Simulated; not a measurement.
# Structure optimisation: calcium, dhcp

These are results of an electronic-structure code, DFT, r2SCAN, plane waves (500 eV) with PAW, scalar-relativistic, not measurements. The PAW files were generated under PBE, with cores re-solved for the functional.

k-point mesh 9×9×3, Fermi-Dirac smearing 0.1 eV, no spin polarisation. Cell and atoms relax.

Starting structure:

```yaml
crystal:
  lattice:
    - [3.95159, 0.00000, 0.00000]
    - [-1.97580, 3.42218, 0.00000]
    - [0.00000, 0.00000, 12.90589]
  atoms:
    - { symbol: Ca, position: [0.00000, 0.00000, 0.00000] }
    - { symbol: Ca, position: [0.00000, 0.00000, 0.50000] }
    - { symbol: Ca, position: [0.33333, 0.66667, 0.25000] }
    - { symbol: Ca, position: [0.66667, 0.33333, 0.75000] }
```

Question: What cell does the relaxation end in?

Answer: P6_3/mmc with a = 3.936 Å, c = 12.912 Å (c/a = 3.280); 43.31 Å³ per atom against 43.63 at the start (-0.7 %).

Question: How much energy does the relaxation gain?

Answer: 0.2 meV per atom.

Cost: the r2SCAN relaxation behind this (4 atoms in its input) took 62 s of wall time on one thread of Intel Xeon Platinum 8259CL (Skylake/Cascade Lake). The host was shared, and the program was a development build.
